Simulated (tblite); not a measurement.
## SiGe₃: one setting at a time in tblite

Simulated with tblite 0.8.0. This is a test of settings. The cell was built from a prototype and was relaxed with r2SCAN in plane waves (unnamed code). Not every such cell is a known phase. All runs are without spin polarisation.

The symmetry is R3m (No. 160, trigonal); conventional cell a = 3.968 Å, c = 19.402 Å, 22.04 Å³ an atom. Around Si lie 4 Ge at 2.40–2.42 Å; around Ge lie 4 Ge at 2.44–2.46 Å; around Ge lie 3 Si at 2.42 Å and 1 Ge at 2.46 Å; around Ge lie 1 Si at 2.40 Å and 3 Ge at 2.44 Å.

The base run uses GFN1-xTB on a cluster of 108 atoms.

```python
import json
from ase import Atoms
from ase.build import make_supercell
from ase.units import Bohr, GPa, Hartree
from tblite.interface import Calculator

atoms = Atoms(['Si', 'Ge', 'Ge', 'Ge'],
              cell=[[1.98388966, 1.14539923, 6.46719258], [-1.98388966, 1.14539923, 6.46719258], [0.0, -2.29079846, 6.46719258]],
              scaled_positions=[[1.000085642, 8.5642e-05, 8.5642e-05], [0.50004621, 0.50004621, 0.50004621], [0.373406885, 0.373406885, 0.373406885], [0.876461263, 0.876461263, 0.876461263]],
              pbc=True)
cluster = make_supercell(atoms, [[0, 3, -3], [3, -3, 0], [-1, -1, -1]])
calc = Calculator('GFN1-xTB', cluster.numbers, cluster.positions / Bohr, lattice=cluster.cell[:] / Bohr, periodic=cluster.pbc)
calc.set('temperature', 0.02 / Hartree)
calc.set('max-iter', 150)
res = calc.singlepoint()
levels = res.get('orbital-energies') * Hartree
nv = round(res.get('orbital-occupations').sum() / 2)
cells = len(cluster) // len(atoms)
out = {'energy_per_cell': res.get('energy') * Hartree / cells, 'homo': levels[nv - 1], 'lumo': levels[nv],
       'stress': (-res.get('virial') * Hartree / cluster.get_volume() / GPa).tolist(), 'charges': res.get('charges')[:len(atoms)].tolist(), 'electrons': 2 * nv / cells}
json.dump(out, open('results.json', 'w'))
for key, value in out.items():
    print(key, value)
```

Command: `python run.py`. It took 20 s on 1 thread of Arm Neoverse V1, on a shared host, peak memory 0.22 GiB.

It converged with a gap of 0.45 eV and a pressure of 8.32 GPa (positive in compression). xTB was fitted to molecules, so gaps, charges and pressures of solids can be far off.

Each further run moved one setting: temperature (electronic temperature in eV); mixer-damping (damping of the charge mixer); accuracy (scale of the thresholds); cluster (size of the cluster in conventional cells). Changes are from the base run, which isn't itself converged in every setting; energies of another Hamiltonian, functional, basis or charge aren't compared, and those at a high electronic temperature are mostly its entropy term.

| setting | how it ended | gap change (eV) | energy change (meV/atom) | pressure change (GPa) | time (s) |
| --- | --- | --- | --- | --- | --- |
| temperature = 0.001 | converged | 0.00 | 0.0 | 0.00 | 20 |
| mixer-damping = 0.7 | converged | 0.00 | 0.0 | 0.00 | 23 |
| accuracy = 0.01 | converged | 0.00 | 0.0 | 0.00 | 24 |
| cluster = 1x1x1 (poor on purpose) | not converged | – | – | – | 1.9 |

temperature = 0.001 changes nothing that matters here. mixer-damping = 0.7 changes nothing that matters here. accuracy = 0.01 changes nothing that matters here. With cluster = 1x1x1 the cycle ended unconverged.

The end of the log, shortened, for cluster = 1x1x1:

```
    142     -18.96233239106  -3.4706118E-04   3.4282822E-02
    143     -18.96245403596  -1.2164491E-04   3.3649300E-02
    144     -18.96231883398   1.3520199E-04   3.3486204E-02
    145     -18.96227935741   3.9476572E-05   3.3485375E-02
    146     -18.96227928613   7.1278347E-08   3.3515709E-02
    147     -18.96259293624  -3.1365011E-04   3.2702728E-02
    148     -18.96330989229  -7.1695605E-04   3.0907669E-02
    149     -18.96374457748  -4.3468518E-04   2.9285098E-02
    150     -18.96375891866  -1.4341184E-05   2.8199609E-02
------------------------------------------------------------
 total:                                   1.164 sec
tblite.exceptions.TBLiteRuntimeError: SCF not converged in 150 cycles
```

Spin-orbit coupling is left out.
